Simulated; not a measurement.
# YSb: a single-point run

The task is a single-point run on YSb. The structure is shown as the input types it. The cell is built on a prototype (CsCl type) and needn't be the phase found in nature.

Method: density functional or hybrid calculation with the settings of its input, plane waves (as first typed).

5 further runs of the same task are left out: 1 for a known fault of the program, 4 that didn't finish.

**1. The starting structure**

Symmetry: Pm-3m, No. 221, cubic system. Conventional cell: a = 3.802 Å, b = 3.802 Å, c = 3.802 Å, α = 90.00°, β = 90.00°, γ = 90.00°. Y (site symmetry m-3m) is surrounded by 8 Sb at 3.29 Å. Around Sb (site symmetry m-3m) lie 8 Y at 3.29 Å.

Structure file:

```cif
data_structure
_symmetry_space_group_name_H-M 'P 1'
_symmetry_Int_Tables_number 1
_cell_length_a 3.8024
_cell_length_b 3.8024
_cell_length_c 3.8024
_cell_angle_alpha 90.000
_cell_angle_beta 90.000
_cell_angle_gamma 90.000
_cell_volume 54.98
loop_
_atom_site_label
_atom_site_type_symbol
_atom_site_fract_x
_atom_site_fract_y
_atom_site_fract_z
_atom_site_occupancy
Y1 Y 0.00000 0.00000 0.00000 1
Sb1 Sb 0.50000 0.50000 0.50000 1
```

**2. Input and run**

Contents of input.yaml:

```yaml
crystal:
  lattice:
    - [3.80243245, 0.0, 0.0]
    - [0.0, 3.80243245, 0.0]
    - [0.0, 0.0, 3.80243245]
  atoms:
    - { symbol: "Y", position: [0.0, 0.0, 0.0] }
    - { symbol: Sb, position: [0.5, 0.5, 0.5] }
kpoints:
  mp_grid: { grid: [4, 4, 4] }
hamiltonian:
  xc: pbesol
scf:
  occupations: { method: fermi_dirac, width: 0.02 }
  n_extra_bands: 4
  max_iter: 81
output:
  forces: true
  stress: true
  eigenvalues: true
basis:
  ecutwfc: 40
```

Started as:

```bash
$ dft run input.yaml --threads 4 --pin off --max-ram 3686MiB --backend cpu --events-out ev --progress --plain --runs-dir out
```

What happens when this is run?

This run ends as converged, with warnings (cutoff below recommended). It gives a pressure of -1145 GPa, which is large.

In the input, basis.ecutwfc is 40. The cutoff lies far under what these potentials need. The potentials' recommended cutoff is 420 eV.

Run again and compare: delete basis.ecutwfc (the default then holds).

Time and hardware: of two timed runs behind this (inputs of 2 atoms), the shorter needed 2.9 s of wall time and the longer 5 s, on 4 threads (processor not recorded). Of these: PBEsol single point, 5 s. The program was a development build.
